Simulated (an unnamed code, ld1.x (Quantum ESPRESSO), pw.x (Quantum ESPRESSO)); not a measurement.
Equation-of-state test of one PAW potential (N (Z = 7))

nitrogen, PAW, made with ld1.x (Quantum ESPRESSO) 7.5 (PBE, scalar-relativistic). Core [He], reference 2s2 2p3. Waves: 2s (bound): rcut 0.70, rcutus 0.80 bohr; 2s channel at -0.15 Ry: rcut 0.70, rcutus 0.80 bohr; 2p (bound): rcut 1.30, rcutus 1.75 bohr; 2p channel at 1 Ry: rcut 1.30, rcutus 1.75 bohr; 3d channel at 0.1 Ry: rcut 1.05, rcutus 1.52 bohr; 3d channel at 2.1 Ry: rcut 1.05, rcutus 1.52 bohr. Local part: all-electron potential smoothed inside 1.25 bohr (lloc = -1). Core correction: a·sin(br)/r model core inside 0.45 bohr. Augmentation charge: PSQ, inside the norm-conserving radii.

Crystal test: bcc N in pw.x 7.5, no spin, 18³ k-points, Fermi–Dirac smearing 0.01 Ry, cutoffs 85/900 Ry. The lattice is a test structure that the element need not adopt, and mesh and smearing are coarse. Spin polarisation is left out.

pw.x input:

```
&control
  calculation='scf', prefix='x', pseudo_dir='./', outdir='./tmp', tstress=.true., disk_io='none'
/
&system
  ibrav=0, nat=1, ntyp=1, ecutwfc=85, ecutrho=900, nbnd=9,
  occupations='smearing', smearing='fd', degauss=0.01
/
&electrons
  conv_thr=1e-09, mixing_beta=0.4, electron_maxstep=70
/
ATOMIC_SPECIES
N 1.0 N.UPF
CELL_PARAMETERS angstrom
  -1.21908154 1.21908154 1.21908154
  1.21908154 -1.21908154 1.21908154
  1.21908154 1.21908154 -1.21908154
ATOMIC_POSITIONS crystal
N 0.0000 0.0000 0.0000
K_POINTS automatic
18 18 18 0 0 0
```

```bash
pw.x < N.scf.in > N.scf.out
```

Task: How does the run end?

Result: Failed: no self-consistency to 1e-9 Ry within 70 iterations. Atomic configuration tests: test run stopped at test 1 of 7 (negative rho). The log shows:

```
     number of electrons       =         5.00
     number of Kohn-Sham states=            9
     kinetic-energy cutoff     =      85.0000  Ry
     charge density cutoff     =     900.0000  Ry
     scf convergence threshold =      1.0E-09
     Exchange-correlation= SLA  PW   PBX  PBC
     number of k points=   195  Fermi-Dirac smearing, width (Ry)=  0.0100
     iteration #  1     ecut=    85.00 Ry     beta= 0.40
     total energy              =     -27.91543858 Ry
     estimated scf accuracy    <       0.02569268 Ry
     iteration #  2     ecut=    85.00 Ry     beta= 0.40
     negative rho (up, down):  8.430E-03 0.000E+00
     total energy              =     -27.94087319 Ry
     estimated scf accuracy    <       0.01565113 Ry
     iteration #  3     ecut=    85.00 Ry     beta= 0.40
     total energy              =     -27.60996022 Ry
     estimated scf accuracy    <       0.08771488 Ry
     iteration #  4     ecut=    85.00 Ry     beta= 0.40
     total energy              =     -25.33858433 Ry
     estimated scf accuracy    <       8.22840342 Ry
     [... 62 iterations left out ...]
     iteration # 67     ecut=    85.00 Ry     beta= 0.40
     negative rho (up, down):  3.274E-02 0.000E+00
     total energy              =     -27.92264910 Ry
     estimated scf accuracy    <       0.00662981 Ry
     iteration # 68     ecut=    85.00 Ry     beta= 0.40
     negative rho (up, down):  2.753E-02 0.000E+00
     total energy              =     -27.95046751 Ry
     estimated scf accuracy    <       0.00131824 Ry
     iteration # 69     ecut=    85.00 Ry     beta= 0.40
     negative rho (up, down):  3.769E-02 0.000E+00
     total energy              =     -28.02955806 Ry
     estimated scf accuracy    <       0.00756859 Ry
     iteration # 70     ecut=    85.00 Ry     beta= 0.40
     total energy              =     -27.76567322 Ry
     estimated scf accuracy    <       0.00546548 Ry
     convergence NOT achieved after  70 iterations: stopping
     Message from routine punch:
     Nothing written, as per user request (disk_io='none')
```
